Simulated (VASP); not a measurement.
C6H6, 12 atoms in the cell. The cell holds a molecule in a box, 12 atoms: a = 15.147 Å, b = 15.647 Å, c = 16.147 Å, α = 90.00°, β = 90.00°, γ = 90.00°. 

```yaml
Program: VASP 6.6.1
Task: single point
Functional: PBE
Dispersion: D3
Potentials_or_basis: VASP PAW PBE potentials, release 64 (C, H)
Cutoff: 400 eV
k_mesh: 1 × 1 × 1
Occupations: gaussian, width 0.01 eV
Spin: no spin polarisation
Further_INCAR_settings: ALGO = Normal; EDIFF = 1e-06; NBANDS = 27; ISYM = 0
```

Potentials or basis: VASP PAW PBE potentials, release 64 (C, H).

Launch:

```sh
$ cat potpaw_PBE.64/C/POTCAR potpaw_PBE.64/H/POTCAR > POTCAR
$ mpirun -np 4 vasp_gam > vasp.out
```

Hardware: 4 MPI ranks on Intel(R) Xeon(R) Platinum 8559C (Emerald Rapids), on a shared host.

Question: Estimate the wall time of this run.

Answer: Wall time 110 s on 4 MPI ranks on Intel(R) Xeon(R) Platinum 8559C (Emerald Rapids), with other jobs on the host, peak memory 0.65 GiB a rank. Counts: scf iterations 24, k points 1.
